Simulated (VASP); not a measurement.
Set up this calculation in VASP 6.6.1, as the native input.

- Task: single point
- Functional: PBE
- Potentials or basis: VASP PAW PBE potentials, release 64 (Br, Tl_d)
- Cutoff: 520 eV
- k mesh: 2 × 2 × 4
- Occupations: fermi-dirac, width 0.05 eV
- Spin: no spin polarisation
- Dipole correction: no
- Further INCAR settings: ALGO = Fast; EDIFF = 1e-07; NBANDS = 50

The structure of TlBr (a cell with a defect) lies in POSCAR:

```
TlBr
1.0
    7.9408000000      4.0117820000      0.1221220000
   -0.0678750000      8.1593140000      0.0866930000
    0.0393880000      0.0433460000      4.0029360000
Br Tl
4 4
Direct
    0.0086760826      0.0301340026     -0.0042066492
    0.2690261502      0.1129172278      0.4308267370
    0.7057893496      0.3866094866      0.5176208805
    0.7999911191      0.8402658993      0.5409660092
    0.0078729928      0.4854718887      0.9527912812
    0.5103500036      0.2108257495      0.9851094097
    0.5218684869      0.7254076960      0.0044116637
    0.2454178172      0.6241361068      0.4930038486
```

The cell was built by a generator and needn't be a form met in nature.

One way to write it, as run:

INCAR

```
PREC = Accurate
ENCUT = 520
EDIFF = 1E-7
ISMEAR = -1
SIGMA = 0.05
LREAL = False
LASPH = True
NELM = 100
ALGO = Fast
ISIF = 2
LWAVE = False
LCHARG = True
GGA = PE
LELF = True
LVHAR = True
NBANDS = 50
```

KPOINTS

```
Automatic mesh
0
Gamma
  2 2 4
```

Potentials or basis: VASP PAW PBE potentials, release 64 (Br, Tl_d).

The run is started by

```bash
$ cat potpaw_PBE.64/Br/POTCAR potpaw_PBE.64/Tl_d/POTCAR > POTCAR
$ mpirun -np 1 vasp_std > vasp.out
```

It gave:

- Pressure: 0.5 GPa
- Largest force: 0.996 eV/Å
- Band gap on the k mesh: none (metal or under the smearing width)

Caveat: the k mesh is coarse (spacing up to 0.43 Å⁻¹), so the values aren't converged.

Wall time 5 min on 1 thread of Intel(R) Xeon(R) Platinum 8375C CPU @ 2.90GHz (Ice Lake), on a shared host, peak memory 0.41 GiB.
